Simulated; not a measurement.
**Kick test of a cell of CaZn2As2**

It was reached by relaxing an invented guess, and it needn't be the stable form of this composition.

Method: DFT PBE, scalar-relativistic, plane waves, PAW. Plane waves to 420 eV, a k mesh through Γ of 12×12×6 on the computed 5-atom cell and Gaussian smearing (0.02 eV); no spin polarisation.

The cell below (5 atoms, space group P-3m1 (No. 164)) is relaxed within its symmetry.

```yaml
crystal:
  lattice:
    - [4.18744, 0.00000, 0.00000]
    - [-2.09372, 3.62643, 0.00000]
    - [0.00000, 0.00000, 7.02962]
  atoms:
    - { symbol: Ca, position: [0.00000, 0.00000, 0.50000] }
    - { symbol: Zn, position: [0.66667, 0.33333, 0.13144] }
    - { symbol: Zn, position: [0.33333, 0.66667, 0.86856] }
    - { symbol: As, position: [0.33333, 0.66667, 0.24205] }
    - { symbol: As, position: [0.66667, 0.33333, 0.75795] }
```

For the test a repeat of it with 10 atoms (edges 4.19, 7.03, 7.25 Å) was strained at random (σ = 1.5 % a component), the atoms were moved at random (σ = 0.10 Å), and all was relaxed again on a coarse 4×2×2 mesh (in the run’s order of axes) with 0.10 eV smearing, with no symmetry imposed.

**Question.** Is the structure stable against such a distortion?

**Answer.** It returns, within 1 meV/atom of the unmoved cell on that mesh and with the same symmetry when read at 0.1 Å (P-1 at 0.01 Å, so small strains and shifts remain). No instability shows in this cell; modes of other wave vectors, which need another repeat, aren't tested.

Wall times, where recorded: PBE single point (10 atoms), 10 s; PBE cell relaxation (2 runs, 5 to 10 atoms), 91 s to 1.7 min each. They ran on one thread of Arm Neoverse V2. Launch command: `dft run input.yaml --threads 1 --pin off --max-ram 2560MiB --backend cpu --events-out ev --progress --plain --runs-dir out`. The times give a sense of scale, and aren't a controlled comparison. The hosts were shared, so the times are rough. The program was a development build.
